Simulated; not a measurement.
Zincblende MgSe: an output whose functional has been blanked. Cell and atoms come from a relaxation with r2SCAN.

```cif
data_structure
_symmetry_space_group_name_H-M 'P 1'
_symmetry_Int_Tables_number 1
_cell_length_a 4.2052
_cell_length_b 4.2052
_cell_length_c 4.2052
_cell_angle_alpha 60.000
_cell_angle_beta 60.000
_cell_angle_gamma 60.000
_cell_volume 52.58
loop_
_atom_site_label
_atom_site_type_symbol
_atom_site_fract_x
_atom_site_fract_y
_atom_site_fract_z
_atom_site_occupancy
Mg1 Mg 0.00000 0.00000 0.00000 1
Se1 Se 0.25000 0.25000 0.25000 1
```

```
Crystal: 2 atoms, lattice volume = 52.584 Å³
Basis set: ecut = 500 eV, 1363 PW (Γ)
Bands: 17, of which v1, the nominal top of the filled ones, is band 13 counted from 1 (12 counted from 0)
Symmetry: 24 space group operations
Space group: F-43m (ITA 216)
k-points: 29 of 512 (time reversal used)
preconditioner: auto → none  [insulator: Δε(μ)=3.330 eV  ℏωp=14.5 eV]
SCF converged after 6 iterations
Free energy (F): -7407.468148 eV
Fermi energy:    3.854534 eV
--- Per-component energies (eV) ---
  E_band       = -800.804905
  E_kinetic    = 195.612429
  E_local      = -4411.751778
  E_nonlocal   = -500.590164
  E_hartree    = 1945.126848
  E_xc         = -126.504993
  E_vxc        = -146.492467
  E_paw        = -2220.860983
  E_vpaw       = 164.365108
  E_vtau       = 7.800102
  E_ewald      = -2286.708322
  E_core_change = -1.790978
--- Stress (GPa, compression-positive) ---
       -0.002386       0.000000       0.000000
        0.000000      -0.002386       0.000000
        0.000000       0.000000      -0.002386
  P = ⅓ Tr σ = -0.0024 GPa (-0.024 kbar)
--- Band table (eV; the first three rows and the last of 29) ---
  k-point 0: bands = […, -38.4028, -38.4028, -8.1449, 3.8545, 3.8545, 3.8545, 7.1885, 11.6437, 11.6437, 11.6437]
  k-point 1: bands = […, -38.4028, -38.4028, -8.0687, 3.1281, 3.7947, 3.7947, 7.8906, 11.4820, 11.8249, 11.8249]
  k-point 2: bands = […, -38.4029, -38.4029, -7.8734, 1.9234, 3.6600, 3.6600, 8.7105, 11.6920, 11.8856, 11.8856]
  k-point 28: bands = […, -38.4038, -38.4035, -7.3661, 1.4263, 1.9610, 2.4660, 9.5119, 11.7617, 12.1140, 12.1762]
```

Levels at the listed points, from bands.tsv (eV from the Fermi energy, bands near the gap, counted from 0):
```tsv
# k_distance	band_8	band_9	band_10	band_11	band_12	band_13	band_14	band_15	band_16
# fermi_ev = 3.854534
# [0, 0, 0] at k_distance = 0.000000
# [-0.5, -0.5, 0] at k_distance = 1.056515
# [-0.375, -0.375, 0.25] at k_distance = 1.430050
# [-0.375, 0, 0.375] at k_distance = 2.077031
# [0, 0, 0.5] at k_distance = 2.724012
# [-0.5, -0.25, 0.25] at k_distance = 3.471081
# levels_relative_to = fermi_ev
0.000	-42.257	-11.999	0.000	0.000	0.000	3.334	7.789	7.789	7.789
1.057	-42.258	-11.227	-2.917	-1.114	-1.114	3.890	5.523	11.651	12.229
1.430	-42.258	-11.239	-2.600	-1.937	-0.883	4.809	7.018	9.860	10.167
2.077	-42.258	-11.239	-2.600	-1.937	-0.883	4.809	7.018	9.860	10.167
2.724	-42.258	-11.417	-3.200	-0.366	-0.366	4.924	7.535	7.535	8.800
3.471	-42.258	-11.221	-2.428	-1.894	-1.389	5.657	7.907	8.259	8.322
```
In order the rows are Γ, X, U, K, L, W.

Question: Which functional gave these numbers?
A. r2SCAN
B. LDA
C. PBE
D. r2SCAN0

Answer: A. r2SCAN. The term E_vtau belongs to a meta-GGA, which reads the kinetic-energy density. There is no exchange loop, so no exact exchange. The stress vanishes on a cell relaxed with r2SCAN. The r2SCAN gap is direct at Γ: 3.33 eV. Within one family of functionals the choice rests on the size of the gap and stress, not on a line of the log.

Run as `dft run input.yaml --threads 2 --pin off --max-ram 2211MiB --backend cpu --events-out ev --progress --plain --runs-dir out`. It took 3.2 s on 2 threads of Intel(R) Xeon(R) Platinum 8375C CPU @ 2.90GHz (Ice Lake), on a shared host, load about 0.6 per core; peak host memory 0.51 GiB.

Spin-unpolarised throughout. Whether this structure exists isn't addressed.

Spin-orbit coupling is left out.
